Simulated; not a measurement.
# Ge started on an Al site in wurtzite AlN, 96 atoms, charge +1

All numbers come from an electronic-structure code (PAW, plane waves, no spin–orbit coupling) at the single k point (¼, ¼, ¼) without its symmetry partners. The atoms were relaxed with PBEsol in a fixed cell; other functionals are single points on those atoms unless said otherwise. The valence top and gap of the host come from its small cell on a dense mesh, with the band extrema sought between the mesh points, lined up by the mean potential, PBEsol gap 4.09 eV, HSE06 gap 5.54 eV. The charge correction uses an assumed dielectric constant of 8.5.

Relaxed structure:

```xyz
96
Lattice="9.3414 0.0000 0.0000 0.0000 10.7866 0.0000 0.0000 0.0000 9.9671" Properties=species:S:1:pos:R:3 pbc="T T T"
Al    1.5586    0.8990    2.4733
Al    1.5579    0.8968    7.4647
Al    0.0042    3.5932    2.4722
Al    0.0039    3.5938    7.4673
Al    4.6748    0.8978    2.4747
Al    4.6746    0.8970    7.4690
Al    3.1160    3.5961    2.4465
Al    3.0942    3.5838    7.4794
Al    1.5581    6.2974    2.4754
Al    1.5572    6.2981    7.4687
Al    0.0039    8.9932    2.4750
Al    0.0039    8.9931    7.4618
Al    7.7908    0.8991    2.4733
Al    7.7914    0.8970    7.4646
Al    6.2333    3.5960    2.4466
Al    6.2551    3.5841    7.4790
Al    4.6747    6.2977    2.4470
Al    4.6745    6.3228    7.4791
Al    3.1175    8.9945    2.4740
Al    3.1163    8.9960    7.4646
Al    7.7911    6.2974    2.4751
Al    7.7922    6.2980    7.4689
Al    6.2317    8.9944    2.4738
Al    6.2329    8.9961    7.4646
Al    0.0042    1.7954    4.9741
Al    0.0041    1.7979    9.9531
Al    3.1195    1.7737    4.9798
Al    3.1178    1.7943    9.9547
Al    1.5399    4.5106    4.9791
Al    1.5571    4.5001    9.9554
Al    0.0039    7.2018    4.9706
Al    0.0041    7.1977    9.9545
Al    6.2301    1.7738    4.9799
Al    6.2319    1.7944    9.9546
Al    4.6748    4.4971    9.9594
Al    3.0945    7.2062    4.9793
Al    3.1135    7.1966    9.9547
Al    1.5605    9.8908    4.9681
Al    1.5604    9.8898    9.9533
Al    7.8096    4.5106    4.9787
Al    7.7924    4.4999    9.9556
Al    6.2550    7.2060    4.9795
Al    6.2361    7.1965    9.9544
Al    4.6749    9.8867    4.9724
Al    4.6749    9.8880    9.9539
Al    7.7892    9.8908    4.9682
Al    7.7894    9.8899    9.9532
N     0.0041    1.7998    1.8896
N     0.0040    1.8007    6.8742
N     3.1180    1.8018    1.8936
N     3.1195    1.8028    6.8739
N     1.5614    4.4964    1.8951
N     1.5627    4.4972    6.8732
N     0.0040    7.1936    1.8913
N     0.0039    7.1929    6.8721
N     6.2315    1.8018    1.8936
N     6.2298    1.8030    6.8739
N     4.6747    4.4971    1.8954
N     4.6745    4.4971    6.8628
N     3.1189    7.1925    1.8940
N     3.1188    7.1907    6.8732
N     1.5617    9.8902    1.8903
N     1.5619    9.8902    6.8698
N     7.7881    4.4961    1.8953
N     7.7869    4.4973    6.8728
N     6.2304    7.1925    1.8937
N     6.2306    7.1907    6.8735
N     4.6747    9.8905    1.8904
N     4.6747    9.8905    6.8734
N     7.7876    9.8903    1.8902
N     7.7874    9.8903    6.8699
N     1.5638    0.9081    4.3794
N     1.5622    0.9022    9.3655
N     0.0041    3.5946    4.3799
N     0.0039    3.5986    9.3674
N     4.6748    0.9017    4.3814
N     4.6748    0.9013    9.3682
N     3.1343    3.6079    4.3842
N     3.1215    3.6004    9.3692
N     1.5608    6.2933    4.3817
N     1.5606    6.2943    9.3684
N     0.0039    8.9947    4.3794
N     0.0040    8.9923    9.3641
N     7.7855    0.9081    4.3794
N     7.7873    0.9023    9.3654
N     6.2146    3.6079    4.3841
N     6.2279    3.6006    9.3690
N     4.6746    6.2744    4.3842
N     4.6746    6.2895    9.3688
N     3.1218    8.9866    4.3797
N     3.1181    8.9897    9.3656
N     7.7884    6.2932    4.3814
N     7.7888    6.2941    9.3686
N     6.2276    8.9864    4.3796
N     6.2314    8.9896    9.3656
Ge    4.6746    4.4974    4.9789
```

Chemical potentials μ are those of reference phases of the elements at zero temperature by the same functional (the usual solids, diamond for C, grey Sn, and the molecules H2, N2, O2, F2, Cl2, Br2 and S8).

```
functional  E(defect) − E(host) − Σ nμ + q·E_VBM (eV)  monopole (eV)  alignment (eV)  formation energy at E_F = VBM (eV)  moment (μB)              wall time, shared host
    PBEsol                                       0.38           0.24            0.07                                0.69  0 (no spin)  5.6 s on NVIDIA GB300 (relaxation)
     HSE06                                      -0.18           0.24            0.08                                0.14  0 (no spin)                22 s on NVIDIA GB300
```

HSE06 one-electron levels near the gap (the ten most localised at most), from the host's valence top, not corrected for the charge's images:

| level (eV) | spin | filling | atoms sharing it | element of the atom with most weight |
| --- | --- | --- | --- | --- |
| -0.28 | both | 2.00 | 56.0 | spread |
| -0.18 | both | 2.00 | 51.0 | spread |

All elements are taken at their own reference at once; growth conditions shift these energies, within the limits that competing phases set.

One k point and a cell of this size can leave errors of several tenths of an eV in such numbers.
